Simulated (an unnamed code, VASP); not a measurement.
MgI in VASP and in the unnamed code

```
Mg I
1.0
     0.00000    3.32514    3.32514
     3.32514    0.00000    3.32514
     3.32514    3.32514    0.00000
Mg I
1 1
Cartesian
  0.0000 0.0000 0.0000
  4.9877 4.9877 4.9877
```

Change from the starting cell: species swapped into the GaSb type (F-43m, No. 216).

Alike in both runs: task relaxation of cell and atoms; functional PBE; k mesh 14 × 14 × 14; occupations gaussian, width 0.1 eV; no spin polarisation.

|  | VASP | unnamed code |
| --- | --- | --- |
| version | VASP 6.6.1 | unnamed code |
| potentials or method | VASP PAW PBE potentials, release 64 (Mg, I) | scalar-relativistic, plane waves, PAW |
| plane-wave cutoff (eV) | 600 | 420 |
| valence electrons in the cell | 9 | 27 |

|  | VASP | unnamed code | unnamed code less VASP |
| --- | --- | --- | --- |
| gap on the k mesh at the Fermi level, each at its own relaxed structure (eV) | none | none | - |
| relaxed volume (Å³/atom) | 47.78 | 47.94 | +0.157 |
| relaxed cell length with the largest relative difference (Å) | 5.132 | 5.137 | +0.0056 |
| energy change over the relaxation (meV/atom) | -127 | -129 | -2.3 |

A gap of «none» marks a metal or a gap that the smearing closes. The two sets of potentials don't hold the same shells in valence.

Caveats: the volume moved by over 15 % (VASP); an odd number of electrons without spin polarisation forces a metal; a magnetic or distorted state may lie lower. Spin-orbit coupling is left out, which matters for the levels of I.

Run times:

- unnamed code: 126 s of wall time on 1 thread of an Intel Xeon Platinum 8488C (Sapphire Rapids), started by `dft run input.yaml --threads 1 --pin off --max-ram 2048MiB --backend cpu --events-out ev --progress --plain --runs-dir out`.

Each run was timed once on a host shared with other jobs, which can slow it. The unnamed code's time covers its whole relaxation, of 7 steps. The unnamed code was a development build.
